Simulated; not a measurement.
Method: DFT PBE, scalar-relativistic, plane waves, PAW. Settings: cutoff 420 eV, Γ-centred meshes spaced at most about 0.3 Å⁻¹, and about 0.25 Å⁻¹ or finer for metals (2π included), Gaussian smearing. No spin polarisation in the final relaxations.

These are static total energies at zero pressure.

Two relaxed structures of Al3As:

A.

```
Al As
1.0
     4.12819    0.00000    0.00000
     0.00000    4.12819    0.00000
     0.00000    0.00000    4.12819
Al As
3 1
Direct
  0.50000 0.50000 0.00000
  0.50000 0.00000 0.50000
  0.00000 0.50000 0.50000
  0.00000 0.00000 0.00000
```

B.

```
Al As
1.0
     0.00000    3.29024    3.29024
     3.29024    0.00000    3.29024
     3.29024    3.29024    0.00000
Al As
3 1
Direct
  0.25000 0.25000 0.25000
  0.75000 0.75000 0.75000
  0.50000 0.50000 0.50000
  0.00000 0.00000 0.00000
```

Question: Which form is favoured at zero pressure, and by what margin per atom?

Answer: A is lower, by 64 meV/atom. A has the Cu3Au (L1_2) type, space group Pm-3m (No. 221), 17.6 Å³/atom and no gap on its mesh; B has the BiF3 (D0_3) type, space group Fm-3m (No. 225), 17.8 Å³/atom and no gap. Counting Al atoms around As (those within 1.25 times the shortest such distance or 1.15 times the sum of covalent radii; a plus sign parts nearer from farther groups; the shortest distance is added where it is long for a bond), A has As 12 from 2.9 Å and B has As 8+6 from 2.8 Å. Even the lower one lies +0.11 eV/atom against the reference forms of the elements (uncorrected), so neither is stable at this level. In A, Al is surrounded by 4 As at 2.92 Å and 8 Al at 2.92 Å; As is surrounded by 12 Al at 2.92 Å. In B, Al on a site of symmetry -43m is surrounded by 4 Al at 2.85 Å, 4 As at 2.85 Å and 6 Al at 3.29 Å; Al on a site of symmetry m-3m has 8 Al at 2.85 Å and 6 As at 3.29 Å; As is surrounded by 8 Al at 2.85 Å and 6 Al at 3.29 Å. Both come from invented guesses. A third cell relaxed alike, in Pmmn, lies 21 meV/atom below the lower of the two.

Cells relaxed within their symmetry can be saddle points.

Run times: 3 of the runs behind this (PBE cell relaxation; inputs of 4 to 8 atoms) took 19 s to 5.5 min of wall time each, on one thread of Arm Neoverse V2. Launch command: `dft run input.yaml --threads 1 --pin off --max-ram 2560MiB --backend cpu --events-out ev --progress --plain --runs-dir out`. The hosts were shared with other jobs. The program was a development build.
